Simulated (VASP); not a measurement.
# MgS (F-43m) in VASP: notebook, part 2 of 2

VASP 6.6.1.

## 3. Single point, LDA

INCAR reads:

```
PREC     = Accurate       # precision mode
ENCUT    = 520            # plane-wave cutoff, eV
EDIFF    = 1E-6           # SCF threshold, eV
ISMEAR   = 0              # smearing method
SIGMA    = 0.02           # smearing width, eV
LREAL    = F              # projectors in reciprocal space
LASPH    = T              # aspherical terms in the spheres
NELM     = 100            # most SCF steps
ALGO     = Normal         # electronic algorithm
ISIF     = 2              # what is computed and relaxed
LWAVE    = F              # write WAVECAR
LCHARG   = F              # write CHGCAR
GGA      = CA             # functional
NBANDS   = 16             # bands
```

KPOINTS reads:

```
Automatic mesh
0
Gamma
  6 4 6
```

POSCAR reads:

```
MgS
1.0
    3.9554811087      0.0000000000      0.0000000000
    0.0000000000      5.5938950145      0.0000000000
    0.0000000000      0.0000000000      3.9554811163
Mg S
2 2
Direct
    0.0000000000      0.0000000000      0.0000000000
    0.5000000000      0.5000000000      0.4999970000
    0.5000000000      0.2500000000      0.0000000000
    0.0000000000      0.7500000000      0.4999970000
```

Potentials or basis: VASP PAW LDA potentials, release 64 (Mg, S).

Command:

```bash
cat potpaw_LDA.64/Mg/POTCAR potpaw_LDA.64/S/POTCAR > POTCAR
mpirun -np 1 vasp_std > vasp.out
```

OUTCAR:

```text
PREC = Accurate
   ENCUT = 520
   EDIFF = 1E-6
   ISMEAR = 0
   LREAL = F
   LASPH = T
   NELM = 100
   ISIF = 2
   GGA = CA

 ion  position               nearest neighbor table
   1  0.000  0.000  0.000-   4 2.42   3 2.42   3 2.42   4 2.42
   2  0.500  0.500  0.500-   3 2.42   4 2.42   4 2.42   3 2.42
   3  0.500  0.250  0.000-   2 2.42   1 2.42   1 2.42   2 2.42
   4  0.000  0.750  0.500-   1 2.42   2 2.42   2 2.42   1 2.42

  LATTYP: Found a simple tetragonal cell.
 ALAT       =     3.9554811087
 C/A-ratio  =     1.4142135585

  Lattice vectors:

 A1 = (  -3.9554811087,   0.0000000000,   0.0000000000)
 A2 = (   0.0000000000,   0.0000000000,   3.9554811163)
 A3 = (   0.0000000000,   5.5938950145,   0.0000000000)

Analysis of symmetry for initial positions (statically):
=====================================================================
 Subroutine PRICEL returns following result:

  LATTYP: Found a face centered cubic cell.
 ALAT       =     5.5939034156

  Lattice vectors:

 A1 = (  -1.9777405543,   2.7969475072,   1.9777524246)
 A2 = (   0.0000000000,   0.0000000000,   3.9554811163)
 A3 = (   1.9777405543,   2.7969475072,   1.9777286917)

   2 primitive cells build up your supercell.

 Routine SETGRP: Setting up the symmetry group for a
 simple tetragonal supercell.

 Subroutine GETGRP returns: Found  8 space group operations
 (whereof  8 operations were pure point group operations)
 out of a pool of 16 trial point group operations.

The static configuration has the point symmetry D_2d.

Analysis of symmetry for dynamics (positions and initial velocities):
=====================================================================
 Subroutine PRICEL returns following result:

  LATTYP: Found a face centered cubic cell.
 ALAT       =     5.5939034156

[... 133 lines left out ...]
   IMIX   =      4    mixing-type and parameters
     AMIX     =   0.40;   BMIX     =  1.00
     AMIX_MAG =   1.60;   BMIX_MAG =  1.00
  volume/ion in A,a.u.               =      21.88       147.66
  Fermi-wavevector in a.u.,A,eV,Ry     =   0.929131  1.755804 11.745710  0.863285
  Thomas-Fermi vector in A             =   2.055382
   LORBIT       =      0    0 simple, 1 ext, 2 COOP (PROOUT), +10 PAW based schemes
   GGA     = CA    functional components
   LHFCALC =     F    Hartree Fock is set to
   AEXX    =    0.0000 exact exchange contribution
   IVDW    =     0    specifies the selected vdW correction
   LEPSILON=     F    determine dielectric tensor
   LRPA    =     F    only Hartree local field effects (RPA)
 non-spin polarized calculation
 Gauss-broadening in eV      SIGMA  =   0.02
  energy-cutoff  :      520.00
  volume of cell :       87.52
 maximum number of plane-waves:      2405
 NGX is ok and might be reduce to    30
   NGX = 15   NGY = 21   NGZ = 15

 number of electron      16.0000006 magnetization

 Free energy of the ion-electron system (eV)
  ---------------------------------------------------
  ext. energy  EPLUGINS =         0.00000000
  ---------------------------------------------------
  free energy    TOTEN  =       -18.78673971 eV

  energy without entropy =      -18.78673971  energy(sigma->0) =      -18.78673971

 E-fermi :   1.2601     XC(G=0):  -8.8998

 val. band max:        1.1270949844   @ k =   0.0000   0.0000   0.0000
 cond. band min:       4.5035492062   @ k =   0.0000   0.0000   0.0000
 fundamental gap:      3.3764542219
 Fermi energy:         1.2601191973

 k-point     1 :       0.0000    0.0000    0.0000
  band No.  band energies     occupation
      1     -10.2344      2.00000
      2      -9.2303      2.00000
      3      -1.8619      2.00000
      4       0.0255      2.00000
      5       0.0255      2.00000
      6       1.1270      2.00000
[... 433 lines left out ...]
      3      -1.4251      2.00000
      4      -1.4244      2.00000
      5      -1.0102      2.00000
      6      -0.0742      2.00000
[... 8 lines left out ...]
     15      10.7648      0.00000
     16      11.2219      0.00000

 [... further k-points ...]

------------------------ aborting loop because EDIFF is reached ----------------------------------------

  FORCE on cell =-STRESS in cart. coord.  units (eV):
  Direction    XX          YY          ZZ          XY          YZ          ZX
  --------------------------------------------------------------------------------------
  -------------------------------------------------------------------------------------
  Total       -0.1892132     -0.1945439     -0.1892132      0.0000000     -0.0000000      0.0000000
  in kB       -3.4637699     -3.5613558     -3.4637699      0.0000000     -0.0000000      0.0000000
  external PRESSURE =      -3.4962985 kB  Pullay stress =       0.0000000 kB

 VOLUME and BASIS-vectors are now :
 -----------------------------------------------------------------------------
  energy-cutoff  :      520.00
  volume of cell :       87.52
      direct lattice vectors                 reciprocal lattice vectors
     3.955481109  0.000000000  0.000000000     0.252813747  0.000000000  0.000000000
     0.000000000  5.593895015  0.000000000     0.000000000  0.178766315  0.000000000
     0.000000000  0.000000000  3.955481116     0.000000000  0.000000000  0.252813746

 POSITION                                       TOTAL-FORCE (eV/Angst)
 -----------------------------------------------------------------------------------
      0.00000      0.00000      0.00000        -0.000000     -0.000000      0.000000
      1.97774      2.79695      1.97773        -0.000000     -0.000000      0.000000
      1.97774      1.39847      0.00000        -0.000000      0.000000      0.000000
      0.00000      4.19542      1.97773         0.000000      0.000000     -0.000000
 -----------------------------------------------------------------------------------
    total drift:                                0.000000      0.000000      0.006688

  FREE ENERGIE OF THE ION-ELECTRON SYSTEM (eV)
  ---------------------------------------------------
  free  energy   TOTEN  =       -18.7867397130 eV

  energy  without entropy=      -18.7867397130  energy(sigma->0) =      -18.78673971
```

stdout:

```text
POSCAR found type information on POSCAR MgS
 POSCAR found :  2 types and       4 ions
 scaLAPACK will be used
 LDA part: xc-table for (Slater(with rela. corr.)+CA(PZ))
 , standard interpolation
 POSCAR, INCAR and KPOINTS ok, starting setup
 FFT: planning ... GRIDC
 FFT: planning ... GRID_SOFT
 FFT: planning ... GRID
 WAVECAR not read
 entering main loop
```

It took 30 s on 1 thread of Intel Xeon Platinum 8488C (Sapphire Rapids), shared host; peak memory 0.17 GiB.

What came out:

```yaml
Free_energy: -18.7867 eV
Pressure: -0.3 GPa
Band_gap_on_the_k_mesh: 3.38 eV
```

Levels at points of the mesh, in eV from the valence-band top:
```csv
k point,band 4,band 5,band 6,band 7,band 8,band 9,band 10,band 11,band 12,band 13
"(0.00, 0.00, 0.00)",-1.10,-1.10,0.00,0.00,0.00,3.38,3.63,5.48,7.86,7.86
"(0.50, 0.00, 0.00)",-2.58,-1.50,-1.50,-0.37,-0.37,6.25,6.25,6.78,6.78,7.93
"(0.00, 0.50, 0.00)",-1.85,-0.61,-0.61,-0.61,-0.61,5.04,5.04,6.40,6.40,8.35
"(0.50, 0.50, 0.00)",-3.34,-0.35,-0.35,-0.35,-0.35,5.00,5.00,7.51,7.51,7.51
"(0.50, 0.00, 0.50)",-2.99,-1.10,-1.10,-1.10,-1.10,3.63,3.63,5.48,5.48,11.24
"(0.50, 0.50, 0.50)",-2.43,-1.98,-1.98,-1.44,-1.44,5.37,5.37,7.97,7.97,8.06
```

## 4. Single point, LDA

INCAR reads:

```
SYSTEM = MgS
ALGO     = Normal         ! electronic algorithm
EDIFF    = 1E-6           ! SCF threshold, eV
ENCUT    = 520            ! plane-wave cutoff, eV
ISIF     = 2              ! what is computed and relaxed
ISMEAR   = 0              ! smearing method
LASPH    = .TRUE.         ! aspherical terms in the spheres
LCHARG   = .FALSE.        ! write CHGCAR
LREAL    = .FALSE.        ! projectors in reciprocal space
LWAVE    = .FALSE.        ! write WAVECAR
NBANDS   = 16             ! bands
NELM     = 100            ! most SCF steps
PREC     = Accurate       ! precision mode
SIGMA    = 0.1            ! smearing width, eV
```

KPOINTS reads:

```
k-points
0
G
  4 4 4
  0 0 0
```

POSCAR is that of step 3.

Command:

```bash
cat potpaw_LDA.64/Mg/POTCAR potpaw_LDA.64/S/POTCAR > POTCAR
mpirun -np 1 vasp_std > vasp.out
```

It took 19 s on 1 thread of Intel Xeon Platinum 8488C (Sapphire Rapids), shared host; peak memory 0.16 GiB.

The run converged. Its results:

```yaml
Free_energy: -18.7752 eV
Pressure: -0.3 GPa
Band_gap_on_the_k_mesh: 3.37 eV
```

Levels at points of the mesh, in eV from the valence-band top:
| k point | band 4 | band 5 | band 6 | band 7 | band 8 | band 9 | band 10 | band 11 | band 12 | band 13 |
| --- | --- | --- | --- | --- | --- | --- | --- | --- | --- | --- |
| (0.00, 0.00, 0.00) | -1.10 | -1.10 | 0.00 | 0.00 | 0.00 | 3.37 | 3.62 | 5.47 | 7.86 | 7.86 |
| (0.50, 0.00, 0.00) | -2.58 | -1.50 | -1.50 | -0.37 | -0.37 | 6.24 | 6.24 | 6.78 | 6.78 | 7.93 |
| (0.00, 0.50, 0.00) | -1.85 | -0.61 | -0.61 | -0.61 | -0.61 | 5.04 | 5.04 | 6.40 | 6.40 | 8.34 |
| (0.50, 0.50, 0.00) | -3.34 | -0.35 | -0.35 | -0.35 | -0.35 | 5.00 | 5.00 | 7.51 | 7.51 | 7.51 |
| (0.50, 0.00, 0.50) | -2.99 | -1.10 | -1.10 | -1.10 | -1.10 | 3.62 | 3.62 | 5.47 | 5.47 | 11.24 |
| (0.50, 0.50, 0.50) | -2.43 | -1.98 | -1.98 | -1.44 | -1.44 | 5.36 | 5.36 | 7.97 | 7.97 | 8.05 |

Caveat: the run breaks the cell's symmetry a little. A k mesh can miss the band edges.
